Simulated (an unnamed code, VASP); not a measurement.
## One calculation of ZrH2, two programs

```xyz
3
Lattice="2.9903 0.0000 0.0000 0.0000 2.9903 0.0000 0.0000 0.0000 3.1534" Properties=species:S:1:pos:R:3 pbc="T T T"
Zr    1.4952    1.4952    1.5767
H     0.0000    0.0000    1.5767
H     0.0000    0.0000    0.0000
```

Alike in both runs: functional PBE; k mesh 6 × 6 × 6; occupations gaussian, width 0.1 eV; no spin polarisation.

The unnamed code relaxed the structure, and its values are those at the end. VASP's run is a single point on that final structure, the one shown.

|  | VASP | unnamed code |
| --- | --- | --- |
| version | VASP 6.6.1 | unnamed code |
| potentials or method | VASP PAW PBE potentials, release 64 (Zr_sv, H) | scalar-relativistic, plane waves, PAW |
| plane-wave cutoff (eV) | 520 | 420 |
| valence electrons in the cell | 14 | 14 |

|  | VASP | unnamed code | unnamed code less VASP |
| --- | --- | --- | --- |
| gap on the k mesh at the Fermi level (eV) | none | none | - |
| pressure (GPa) | -0.1 | 0.0 | +0.05 |

A gap of «none» marks a metal or a gap that the smearing closes.

Cost of the runs:

- unnamed code: 7.3 s of wall time on 1 thread of an Intel Xeon Platinum 8259CL (Skylake/Cascade Lake), started by `dft run input.yaml --threads 1 --pin off --max-ram 2048MiB --backend cpu --events-out ev --progress --plain --runs-dir out`.

Each time is that of a single run on a host shared with other jobs, which can slow it. The unnamed code's time covers its whole relaxation, of 6 steps. The unnamed code was a development build. These times show the scale of the cost.
